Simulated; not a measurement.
Start of a relaxation of Be3Se4:

```cif
data_structure
_symmetry_space_group_name_H-M 'I-42m'
_symmetry_Int_Tables_number 121
_cell_length_a 5.0400
_cell_length_b 5.0400
_cell_length_c 10.0800
_cell_angle_alpha 90.000
_cell_angle_beta 90.000
_cell_angle_gamma 90.000
_cell_volume 256.05
loop_
_atom_site_label
_atom_site_type_symbol
_atom_site_symmetry_multiplicity
_atom_site_Wyckoff_symbol
_atom_site_fract_x
_atom_site_fract_y
_atom_site_fract_z
_atom_site_occupancy
Be1 Be 4 d 0.50000 0.00000 0.25000 1
Be2 Be 2 b 0.50000 0.50000 0.00000 1
Se1 Se 8 i 0.75500 0.24500 0.12800 1
```

These are results of DFT PBE, scalar-relativistic, plane waves, PAW, not measurements. Cutoff 420 eV, Gaussian smearing, Γ-centred meshes. Cell and atoms relax first on a coarse mesh, the cell is then made exact in the group found at 0.06 to 0.08 Å, and last on a converged mesh; the steps can't lower the symmetry of their start. No spin polarisation.

A guess keeps its type if space group and coordination stay and the shape of the cell changes little (axis ratios within about 15 %, angles within 6°); the volume may change.

Question: Does it keep its structure type, or change into something else?

Answer: It keeps its type. The symmetry stays I-42m (No. 121). The volume per atom grows by 5.4 %, from 18.3 to 19.3 Å³. The shortest distance goes from 2.17 Å (Be–Se) to 2.20 Å (Be–Se). The ratio c/a of the conventional cell changes by a factor of 1.13. Counting neighbours within 15 % of an atom's shortest distance, the start has Be 4, Se 3 and the end Be 4, Se 3.

Formation energies are uncorrected and refer to the elements' standard structures at the same level.

Question: At what energy does it end?

Answer: −0.45 eV/atom.

The last run used a 10×10×10 mesh for its 7-atom cell and Gaussian smearing of 0.10 eV. The reference form of Se is held partly by dispersion forces, which this level lacks. A later test with randomly moved atoms came back to the same energy, though modes that don't fit the test's cell weren't probed. Another cell of the same search, in Pmn2_1, lies 61 meV/atom lower, so this cell isn't the stable form at this level.

Timing: 3 of the runs behind this (PBE cell relaxation; inputs of 7 to 14 atoms) took 29 s to 2 min of wall time each, on one thread of Intel Xeon 6975P-C (Granite Rapids). Launch command: `dft run input.yaml --threads 1 --pin off --max-ram 2560MiB --backend cpu --events-out ev --progress --plain --runs-dir out`. The hosts were shared, so the times are rough. The program was a development build.
